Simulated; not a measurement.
Method: r2SCAN, no spin polarisation; PAW, plane waves to 500 eV, 5×5×5 Γ-centred mesh, fermi-dirac occupations (width 0.0559 eV), atoms fixed.

Computed maps in the lattice plane spanned by a (left to right, 5.02 Å, 15 points from zero) and b (bottom to top, 5.64 Å, 17 points from zero), 90° apart, at height 0.767 along c. The fields are smooth PAW ones with compensation charges, not the true ones near nuclei.

Valence density. Digits on a logarithmic scale: 0 up to 0.03 e/Å³, each further digit a factor of 1.6, 9 from 1.3 e/Å³ up:
```
533479999644566
322489999754444
322479999654554
643457887545677
864345554346899
975334332236999
975334443236999
964346765335799
643469997534577
322479999643444
323589999643343
543579997544555
764467765334688
975455543235899
985444432236999
975445654335999
754468987435789
```

**Question.** The cell is VCuO₄. Which atoms lie within 0.2 Å of this plane, and where (fractions of a and b)?

**Answer.** O at (0.92, 0.12), O at (0.42, 0.88), O at (0.42, 0.38), O at (0.92, 0.62). The whole cell:
```xyz
12
Lattice="5.0221 0.0000 0.0000 0.0000 5.6408 0.0000 -0.0049 0.0000 4.6649" Properties=species:S:1:pos:R:3 pbc="T T T"
Cu    1.2531    3.7720    2.3325
Cu    3.7641    1.8688    2.3325
V     1.2555    1.0289    0.0000
V     3.7665    4.6119    0.0000
O     4.6115    0.6543    3.5780
O     2.9167    0.6543    1.0869
O     0.4056    4.9864    1.0869
O     2.1005    4.9864    3.5780
O     2.0956    2.1661    3.4427
O     0.4105    2.1661    1.2222
O     2.9216    3.4747    1.2222
O     4.6066    3.4747    3.4427
```

Origin: a known structure type with other elements, at an estimated volume, so it need not be a known compound. Caveats: no spin polarisation, so a magnetic state may lie lower; atoms or cell far from equilibrium.

Run time: the run behind this (12 atoms in its input) took 2.6 min on one thread (processor not recorded). The program was a development build.
